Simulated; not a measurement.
input.yaml

```yaml
crystal:
  lattice:
    - [2.3454483664, 0.0, 0.0]
    - [-1.1727241832, 2.0312178686, 0.0]
    - [0.0, 0.0, 3.846922581]
  atoms:
    - { symbol: Ni, position: [0.3333333333, 0.6666666667, 0.25], spin: 0.671 }
    - { symbol: Ni, position: [0.6666666667, 0.3333333333, 0.75], spin: 0.671 }
hamiltonian:
  xc: pbesol
  pseudopotentials:
    kind: paw
    paw:
      Ni: "pseudopotentials/Ni.paw"
basis:
  ecutwfc: 420
  fft_grid_basis: typed
kpoints:
  mp_grid: { grid: [17, 17, 9], shift: [0, 0, 0] }
magnetization:
  spin_polarized: true
scf:
  occupations: { method: fermi_dirac, width: 0.05 }
  lower_state_search: "off"
output:
  stress: true
```

Output

```
Warning: the record states the generating functional pbe (its physics header spells it `PBE`), which answers neither for hamiltonian.xc's functional nor for the pbesol family's — results may be inconsistent (PPs are generated against a specific XC)
Engine: dft, aarch64-unknown-linux-gnu
Pseudopotentials: kind: paw
Pseudopotential: Ni, paw, valence charge 18, recommended cutoff 420 eV (normal) 
Functional definition: PBEsol
  exchange = pbesol_x
  correlation = pbesol_c
Crystal: 2 atoms, lattice volume = 18.327 Å³
Basis set: ecut = 420 eV, 373 PW (Γ)
Bands: 23, of which v1, the nominal top of the filled ones, is band 18 counted from 1 (17 counted from 0)
Symmetry: 24 space group operations
Space group: P63/mmc (ITA 194), of the structure as read, at distance tolerance 2.6e-5 Å
Magnetic group: BNS 194.263 (UNI 1493), of the structure as read, at distance tolerance 2.6e-5 Å
k-points: 165 of 2601
Non-local potential: Ni, projectors of the file, l = 0: 3, l = 1: 2, l = 2: 3, l = 3: 1
PAW form: soft (Blöchl's): semilocal exchange-correlation on the pseudo side does not see the compensation charge
PAW frozen core: Ni, regenerated for the run's functional, and the local potential with it (the file was generated under x = pbe(κ = 0.804, μ = 0.2195149727645171), c = pbe(β = 0.06672455060314922))
PAW one-centre angular grid: Ni, 590 points (default); XC on 64 Gauss nodes
Initial density: superposition of atomic densities (chi_scale 0.1, normalization cell)
Starting moments: Σ|m| = 1.342 μB on 2 of 2 sites
Initial wavefunctions: pseudopotential atomic-orbital guess
Functional: x = pbesol(κ = 0.804, μ = 0.12345679012345678), c = pbesol(β = 0.046)
iter 1 solved again at ethr=3.19e-4 eV; its pass at ethr=3.10e-3 eV (dr2=1.15e-1 eV) is discarded
SCF iter   1: F=—  HF=-11609.628635 eV  |F-HF|=—  |Δ(HF+E_count)|=         —  Δρ=2.61e-2 (↑9.20e-3 ↓2.61e-2)  dr2=1.15e-1  dr2_m=2.10e-2  M=1.199 μB ∫|m|=1.236 μB  β_m=0.30  ethr=3.19e-4  ⟨swp⟩=1.0  Hψ=38998  notcnv=0
SCF iter   2: F=—  HF=-11609.602782 eV  |F-HF|=—  |Δ(HF+E_count)|=   2.59e-2  Δρ=1.05e-2 (↑1.05e-2 ↓9.45e-3)  dr2=9.94e-3  dr2_m=1.06e-2  M=1.176 μB ∫|m|=1.233 μB  β_m=0.30  ethr=3.19e-4  ⟨swp⟩=2.1  Hψ=11813  notcnv=0
SCF iter   3: F=—  HF=-11609.613423 eV  |F-HF|=—  |Δ(HF+E_count)|=   1.06e-2  Δρ=9.28e-3 (↑9.28e-3 ↓5.94e-3)  dr2=4.78e-3  dr2_m=6.65e-3  M=1.172 μB ∫|m|=1.243 μB  β_m=1.00  ethr=2.76e-5  ⟨swp⟩=2.2  Hψ=12989  notcnv=0
SCF iter   4: F=—  HF=-11609.629490 eV  |F-HF|=—  |Δ(HF+E_count)|=   1.61e-2  Δρ=3.63e-3 (↑3.63e-3 ↓6.98e-4)  dr2=1.69e-3  dr2_m=4.47e-4  M=1.160 μB ∫|m|=1.265 μB  β_m=1.00  ethr=1.33e-5  ⟨swp⟩=2.4  Hψ=15380  notcnv=0
SCF iter   5: F=—  HF=-11609.631326 eV  |F-HF|=—  |Δ(HF+E_count)|=   1.84e-3  Δρ=2.42e-3 (↑2.42e-3 ↓6.44e-4)  dr2=9.15e-4  dr2_m=1.46e-4  M=1.162 μB ∫|m|=1.277 μB  β_m=1.00  ethr=4.70e-6  ⟨swp⟩=1.0  Hψ=7817  notcnv=0
SCF iter   6: F=—  HF=-11609.632621 eV  |F-HF|=—  |Δ(HF+E_count)|=   1.30e-3  Δρ=6.81e-4 (↑5.58e-4 ↓6.81e-4)  dr2=3.30e-6  dr2_m=5.91e-5  M=1.167 μB ∫|m|=1.284 μB  β_m=1.00  ethr=2.54e-6  ⟨swp⟩=1.5  Hψ=9551  notcnv=0
SCF iter   7: F=—  HF=-11609.633286 eV  |F-HF|=—  |Δ(HF+E_count)|=   6.64e-4  Δρ=7.36e-4 (↑2.29e-4 ↓7.36e-4)  dr2=2.60e-5  dr2_m=3.59e-5  M=1.170 μB ∫|m|=1.289 μB  β_m=1.00  ethr=9.15e-9  ⟨swp⟩=2.3  Hψ=14292  notcnv=0
SCF iter   8: F=—  HF=-11609.633731 eV  |F-HF|=—  |Δ(HF+E_count)|=   4.46e-4  Δρ=5.08e-4 (↑2.35e-4 ↓5.08e-4)  dr2=7.58e-6  dr2_m=2.28e-5  M=1.174 μB ∫|m|=1.294 μB  β_m=1.00  ethr=9.15e-9  ⟨swp⟩=2.0  Hψ=13569  notcnv=0
SCF iter   9: F=—  HF=-11609.634007 eV  |F-HF|=—  |Δ(HF+E_count)|=   2.76e-4  Δρ=3.47e-4 (↑2.53e-4 ↓3.47e-4)  dr2=9.57e-7  dr2_m=1.50e-5  M=1.176 μB ∫|m|=1.297 μB  β_m=1.00  ethr=9.15e-9  ⟨swp⟩=2.0  Hψ=13432  notcnv=0
SCF iter  10: F=—  HF=-11609.634178 eV  |F-HF|=—  |Δ(HF+E_count)|=   1.71e-4  Δρ=2.54e-4 (↑2.54e-4 ↓2.41e-4)  dr2=1.74e-8  dr2_m=1.03e-5  M=1.178 μB ∫|m|=1.300 μB  β_m=0.30  ethr=2.78e-10  ⟨swp⟩=3.8  Hψ=35609  notcnv=0
Mixer restart at iter 10: flushing history
spin-set hold released at iteration 10 (site moments contracting): the magnetisation degrees of freedom join the quasi-Newton model from the next iteration; the mixer history was flushed
SCF iter  11: F=—  HF=-11609.634317 eV  |F-HF|=—  |Δ(HF+E_count)|=   1.38e-4  Δρ=3.74e-4 (↑3.58e-4 ↓3.74e-4)  dr2=5.06e-8  dr2_m=2.25e-5  M=1.180 μB ∫|m|=1.302 μB  β_m=0.53  ethr=4.83e-11  ⟨swp⟩=5.4  Hψ=32160  notcnv=0
SCF iter  12: F=—  HF=-11609.634475 eV  |F-HF|=—  |Δ(HF+E_count)|=   1.59e-4  Δρ=4.48e-4 (↑4.48e-4 ↓3.07e-4)  dr2=1.92e-6  dr2_m=2.39e-5  M=1.185 μB ∫|m|=1.309 μB  β_m=0.82  ethr=4.83e-11  ⟨swp⟩=5.9  Hψ=35428  notcnv=0
SCF iter  13: F=—  HF=-11609.634507 eV  |F-HF|=—  |Δ(HF+E_count)|=   3.14e-5  Δρ=6.47e-4 (↑4.25e-4 ↓6.47e-4)  dr2=1.08e-4  dr2_m=2.26e-6  M=1.189 μB ∫|m|=1.314 μB  β_m=0.54  ethr=4.83e-11  ⟨swp⟩=4.4  Hψ=25221  notcnv=0  recentre
iter 14 did not close the SCF: its close was put off for a magnetic moment that had not settled (scf_convergence_deferred on its scf_iter line)
SCF iter  14: F=-11609.634481 eV  HF=-11609.634481 eV  |F-HF|=1.34e-8  |Δ(HF+E_count)|=   2.56e-5  Δρ=1.13e-5 (↑9.34e-6 ↓1.13e-5)  dr2=5.19e-9  dr2_m=1.41e-8  M=1.188 μB ∫|m|=1.314 μB  β_m=0.75  ethr=4.83e-11  ⟨swp⟩=3.0  Hψ=41133  notcnv=0
SCF iter  15: F=-11609.634481 eV  HF=-11609.634481 eV  |F-HF|=1.65e-9  |Δ(HF+E_count)|=   1.59e-8  Δρ=4.46e-6 (↑2.66e-6 ↓4.46e-6)  dr2=4.92e-10  dr2_m=1.74e-9  M=1.188 μB ∫|m|=1.314 μB  ethr=1.44e-11  ⟨swp⟩=2.0  Hψ=24312  notcnv=0
SCF 1 converged in 15 iterations: F = -11609.634481 eV  dr2 = 4.92e-10
SCF converged after 15 iterations
Magnetization: 1.1884 μB (18.5942 up, 17.4058 down)
Absolute magnetization: 1.3154 μB (∫|ρ↑−ρ↓|, with the PAW one-centre terms)
Spin contamination: 0.0078 ħ² per cell (⟨S²⟩ above its minimum at these occupations)
Per-site moments (μB) at R_I (Å): [(0.6223254336612946, 0.9674974511478324), (0.6223254336612944, 0.9674974511478324)]
Free energy (F): -11609.634481 eV
Harris-Foulkes:  -11609.634481 eV  (|F-HF|=1.65e-9)
Internal energy: -11609.604673 eV  (E = F + TS)
E sigma→0 (E₀):  -11609.619577 eV
Entropy (-TS):   -0.029808 eV (-14.904 meV/atom)
Fermi energy:    22.300518 eV
--- Per-component energies (eV) ---
  E_band       = -432.836153
  E_kinetic    = 572.794096
  E_local      = -6297.726680  (includes V_loc(G=0)·N_el)
  E_nonlocal   = 1270.654092
  E_hartree    = 2642.884069
  E_xc         = -172.711867
  E_vxc        = -223.649887  (∫ρ·V_xc dr)
  E_paw        = -3186.717883  (= ΣΔE_a)
  E_vpaw       = -1040.674988  (= ΣTr[D̂ρ^β])
  E_aug_tail   = 0.000891  (compensation charges beyond the density's cutoff)
  E_ewald      = -6439.175968
  E_core_change = 0.394578  (= ΣΔE_core)
  E_smearing   = -0.029808  (= −TS)
  E_closure    = -0.000000  (closes the sum)
  Σ components = -11609.634481   (vs F -11609.634481, Δ=0.00e0)
--- Stress (GPa, compression-positive) ---
       39.810718      -0.000000       0.000000
       -0.000000      39.810718       0.000000
        0.000000       0.000000      39.882041
  P = ⅓ Tr σ = 39.8345 GPa (398.345 kbar)
```

Timing: the PBEsol equation of state behind this (2 atoms in its input) needed 7 s of wall time on 2 threads (processor not recorded). The program was a development build.
